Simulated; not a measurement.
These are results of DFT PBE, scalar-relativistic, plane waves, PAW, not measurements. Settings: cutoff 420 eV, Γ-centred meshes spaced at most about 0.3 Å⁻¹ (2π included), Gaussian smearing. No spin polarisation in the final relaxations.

These are static total energies at zero pressure.

Two forms of PdPt2S6 were relaxed alike.

A.

```yaml
crystal:
  lattice:
    - [6.18462, 0.00000, 0.00000]
    - [-3.09231, 5.35604, 0.00000]
    - [0.00000, 0.00000, 6.31691]
  atoms:
    - { symbol: Pd, position: [0.00000, 0.00000, 0.00000] }
    - { symbol: Pt, position: [0.66667, 0.33333, 0.00000] }
    - { symbol: Pt, position: [0.33333, 0.66667, 0.00000] }
    - { symbol: S, position: [0.00000, 0.33376, 0.19490] }
    - { symbol: S, position: [0.66624, 0.66624, 0.19490] }
    - { symbol: S, position: [0.33376, 0.00000, 0.19490] }
    - { symbol: S, position: [0.33376, 0.33376, 0.80510] }
    - { symbol: S, position: [0.00000, 0.66624, 0.80510] }
    - { symbol: S, position: [0.66624, 0.00000, 0.80510] }
```

B.

```yaml
crystal:
  lattice:
    - [3.57126, 0.00000, 0.00000]
    - [-1.78563, 3.09280, 0.00000]
    - [0.00000, 0.00000, 18.96191]
  atoms:
    - { symbol: Pd, position: [0.00000, 0.00000, 0.00000] }
    - { symbol: Pt, position: [0.00000, 0.00000, 0.33229] }
    - { symbol: Pt, position: [0.00000, 0.00000, 0.66771] }
    - { symbol: S, position: [0.33333, 0.66667, 0.06487] }
    - { symbol: S, position: [0.33333, 0.66667, 0.39718] }
    - { symbol: S, position: [0.33333, 0.66667, 0.73259] }
    - { symbol: S, position: [0.66667, 0.33333, 0.26741] }
    - { symbol: S, position: [0.66667, 0.33333, 0.60282] }
    - { symbol: S, position: [0.66667, 0.33333, 0.93513] }
```

**Question.** Which placement of the atoms is lower in energy, and by how much?

**Answer.** They are level within the accuracy (under 1 meV/atom apart). The two share one framework of sites and differ in which element sits where. A has Pd and Pt ordered on cadmium iodide sites, space group P-31m (No. 162), 23.2 Å³/atom and a gap of 1.17 eV on its mesh; B has Pd and Pt ordered on cadmium iodide sites, space group P-3m1 (No. 164), 23.3 Å³/atom and a gap of 1.06 eV. Counting S atoms around Pd and Pt (those within 1.25 times the shortest such distance or 1.15 times the sum of covalent radii), A and B both have Pd 6, Pt 6. Both come from invented guesses.

No dispersion correction is applied, so the spacing and binding between layers, chains or molecules are poorly described (P-31m, P-3m1), and this can change margins and order among such cells. These runs have no spin–orbit coupling, which can matter for Pt. Kohn–Sham gaps at this level usually fall short of measured ones. Cells relaxed within their symmetry can be saddle points.

Timing: of two of the runs behind this (PBE cell relaxation; inputs of 9 atoms), the shorter took 37 s of wall time and the longer 61 s, on one thread of Intel Xeon Platinum 8259CL (Skylake/Cascade Lake). Launch command: `dft run input.yaml --threads 1 --pin off --max-ram 2560MiB --backend cpu --events-out ev --progress --plain --runs-dir out`. The hosts were shared with other jobs. The program was a development build.
